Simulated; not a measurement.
This guess for Al3Cu is about to be relaxed.

```
Al Cu
1.0
     4.38541    2.53192    0.89517
    -4.38541    2.53192    0.89517
     0.00000   -5.06384    0.89517
Al Cu
3 1
Direct
  0.00000 0.50000 0.00000
  0.00000 0.00000 0.50000
  0.50000 0.00000 0.00000
  0.50000 0.50000 0.50000
```

The calculation used DFT PBE, scalar-relativistic, plane waves, PAW. Cutoff 420 eV, Gaussian smearing, Γ-centred meshes. Cell and atoms relax on a converged mesh. In metals the finer mesh still leaves noise of several meV/atom or more. The steps can't lower the symmetry of their start. No spin polarisation.

A guess keeps its type if space group and coordination stay and the shape of the cell changes little (axis ratios within about 15 %, angles within 6°); the volume may change.

Task: Will the relaxed cell still be of the starting type?

Result: It keeps its type. The symmetry stays R-3m (No. 166). The volume per atom grows by 3.5 %, from 14.9 to 15.4 Å³. The shortest distance goes from 2.69 Å (Al–Cu, Al–Al and Cu–Cu) to 2.71 Å (Al–Cu and Al–Al). The ratio c/a of the conventional cell changes by a factor of 1.02. Counting neighbours within 15 % of an atom's shortest distance, the start has Al 8, Cu 8 and the end Al 8, Cu 8.

The last run used an 18×18×18 mesh for its 4-atom cell and Gaussian smearing of 0.10 eV. A structure relaxed within its symmetry needn't be a true minimum. Another cell of Al3Cu relaxed alike, in R-3m, lies 143 meV/atom lower, so this cell isn't the stable form at this level.

Wall time of the runs with 4 atoms in the input, where recorded: PBE single point, 8.6 s; PBE cell relaxation (2 runs), 6.6 to 7.5 min each. They ran on one thread of Intel Xeon at 2.5 GHz (Skylake/Cascade Lake). Launch command: `dft run input.yaml --threads 1 --pin off --max-ram 2560MiB --backend cpu --events-out ev --progress --plain --runs-dir out`. Each time covers all that its run computed. The hosts were shared, and the program was a development build.
